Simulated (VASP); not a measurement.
**VASP 6.6.1 run: SiS$_{2}$**

INCAR

```
ENCUT = 520
EDIFF = 1E-7
GGA = PE
SIGMA = 0.02
NELM = 62
MAGMOM = 1.0 1.0
LCHARG = .FALSE.
PREC = Accurate
ISPIN = 2
LREAL = .FALSE.
IBRION = -1
LWAVE = .FALSE.
NSW = 0
ISMEAR = -1
ISIF = 2
LASPH = .TRUE.
NBANDS = 15
```

KPOINTS

```
KPOINTS created by Atomic Simulation Environment
0
Gamma
10 10 10
0 0 0
```

POSCAR

```
Si S
 1.0000000000000000
     1.6132639468855956    0.9314183740083165    6.2503414101999999
    -1.6132639468855956    0.9314183740083165    6.2503414101999999
     0.0000000000000000   -1.8628367480166330    6.2503414101999999
 Si  S
   1   2
Cartesian
 -0.0000000000000000 -0.0000000000000000  0.0000756674150039
 -0.0000000000000000  0.0000000000000000  7.7001401890642862
 -0.0000000000000000  0.0000000000000000  4.8004669645457456
```

The recommended PBE PAW datasets give the neutral cell 16 valence electrons.

Command

```
mpirun -np 1 vasp_std
```

Standard output (part)

```
POSCAR found type information on POSCAR SiS
 POSCAR found :  2 types and       3 ions
|     EEEEEEE  RRRRRR   RRRRRR   OOOOOOO  RRRRRR      ###     ###     ###     |
|     E        R     R  R     R  O     O  R     R     ###     ###     ###     |
|     E        R     R  R     R  O     O  R     R     ###     ###     ###     |
|     EEEEE    RRRRRR   RRRRRR   O     O  RRRRRR       #       #       #      |
|     E        R    R   R    R   O     O  R    R      ###     ###     ###     |
|     EEEEEEE  R     R  R     R  OOOOOOO  R     R     ###     ###     ###     |
|     ERROR: You have set 2 value(s) for MAGMOM; however for                  |
|     spin-polarized calculations (ISPIN=2), MAGMOM has to be a list of       |
|     NIONS values. NIONS=3 in your calculation.                              |
|       ---->  I REFUSE TO CONTINUE WITH THIS SICK JOB ... BYE!!! <----       |
```

VASP stopped before the first electronic step.

The fault: too few starting moments.

The run took about 0.8 s on one core of a shared host (Intel Xeon Platinum 8488C).
